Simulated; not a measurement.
A trial cell of TaAl3N4, before relaxation:

```
Ta Al N
1.0
     6.27041    0.00000    0.00000
    -3.13521    5.43034    0.00000
     0.00000    0.00000    3.07651
Ta Al N
1 3 4
Direct
  0.66667 0.33333 0.50000
  0.16667 0.33333 0.50000
  0.16667 0.83333 0.50000
  0.66667 0.83333 0.50000
  0.00000 0.00000 0.00000
  0.00000 0.50000 0.00000
  0.50000 0.00000 0.00000
  0.50000 0.50000 0.00000
```

Computed with an electronic-structure code, DFT PBE, scalar-relativistic, plane waves, PAW. Cutoff 420 eV, Gaussian smearing, Γ-centred meshes. Cell and atoms relax first on a coarse mesh and then on a finer one. In between, the cell is made exact in the group found at 0.06 Å. In metals the finer mesh still leaves noise of several meV/atom or more. The steps can't lower the symmetry of their start. No spin polarisation in the relaxation; trial moments died out in a coarse test.

A guess keeps its type if space group and coordination stay and the shape of the cell changes little (axis ratios within about 15 %, angles within 6°); the volume may change.

**Question.** Will the relaxed cell still be of the starting type?

**Answer.** It keeps its type. The symmetry stays P-6m2 (No. 187). The volume per atom shrinks by 26.2 %, from 13.1 to 9.7 Å³. The shortest distance goes from 2.38 Å (Al–N and Ta–N) to 2.09 Å (Al–N). The ratio c/a of the conventional cell changes by a factor of 0.96. Counting neighbours within 15 % of an atom's shortest distance, the start has Al 6, N 6, Ta 6 and the end Al 6, N 6, Ta 6.

Formation energies are uncorrected and refer to the elements' standard structures at the same level (N₂ as a molecule).

**Question.** At what energy does it end?

**Answer.** −0.58 eV/atom.

The last run used a 12×12×14 mesh (in the run's order of axes) for its 8-atom cell and Gaussian smearing of 0.10 eV. Spin–orbit coupling, which can matter for Ta, is left out. A structure relaxed within its symmetry needn't be a true minimum. Another cell of TaAl3N4 relaxed alike, in P-3m1, lies 0.39 eV/atom lower, so this cell isn't the stable form at this level.

Wall time of the runs with 8 atoms in the input, where recorded: PBE single point (3 runs), 2.2 to 15 s each; PBE cell relaxation (4 runs), 6.8 to 94 s each. They ran on one thread of Intel Xeon 6975P-C (Granite Rapids). Launch command: `dft run input.yaml --threads 1 --pin off --max-ram 2560MiB --backend cpu --events-out ev --progress --plain --runs-dir out`. Each time covers all that its run computed. The hosts were shared, and the program was a development build.
